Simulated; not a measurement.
**Structures of InS3: which is lowest?**

Plane-wave DFT with scalar-relativistic PAW potentials, cutoff 420 eV, Γ-centred meshes chosen by cell and gap, Gaussian smearing with energies taken to zero width. Every cell was relaxed (cell and atoms) in a run of its own, within the symmetry of its start. Functional: PBE.

Relaxed structures (starts from databases or built by putting these elements on another compound's sites):
A. P6_3/mcm, 8 atoms in the computed cell, a = 5.099 Å, c = 7.130 Å; sites (symmetry × multiplicity) In -3.m × 2, S m2m × 6; start: built
B. P6_3/mmc, 8 atoms in the computed cell, a = 4.359 Å, c = 11.149 Å; sites (symmetry × multiplicity) In -6m2 × 2, S -6m2 × 2 + 3m. × 4; start: built
C. P6_3/m, 8 atoms in the computed cell, a = 5.551 Å, c = 6.784 Å; sites (symmetry × multiplicity) In -6.. × 2, S m.. × 6; start: built
D. Fm-3m, 4 atoms in the computed cell, a = 6.648 Å; sites (symmetry × multiplicity) In m-3m × 4, S -43m × 8 + m-3m × 4; start: built

Problem. Rank them by energy. Could pressure change the order?

Solution.
```csv
structure,group,E − E(lowest) (meV/atom),V (Å³/atom),gap on mesh (eV)
B,P6_3/mmc,0.0,22.93,0.00
A,P6_3/mcm,22.8,20.07,0.00
C,P6_3/m,316,22.63,0.00
D,Fm-3m,435,18.36,0.00
```

B is lowest, 23 meV/atom under A. A is denser by 2.86 Å³/atom, so pressure favours it: ΔE/ΔV, with ΔE in eV and 1 eV/Å³ = 160.2 GPa, gives about 1.3 GPa for equal enthalpy if both cells were rigid, a rough figure since the two compress differently. Other structures may lie lower than all of these, and vibrations aren't counted.

Spin polarisation was left out, and a magnetic state may lie lower.

Time and hardware: 4 timed runs behind this (PBE cell relaxation; inputs of 4 to 8 atoms) took 15 s to 4 min of wall time each, on one thread of Intel Xeon Platinum 8581C (Emerald Rapids). Launch command: `dft run input.yaml --threads 1 --pin off --max-ram 2560MiB --backend cpu --events-out ev --progress --plain --runs-dir out`. The hosts were shared, so the times are rough. The program was a development build.
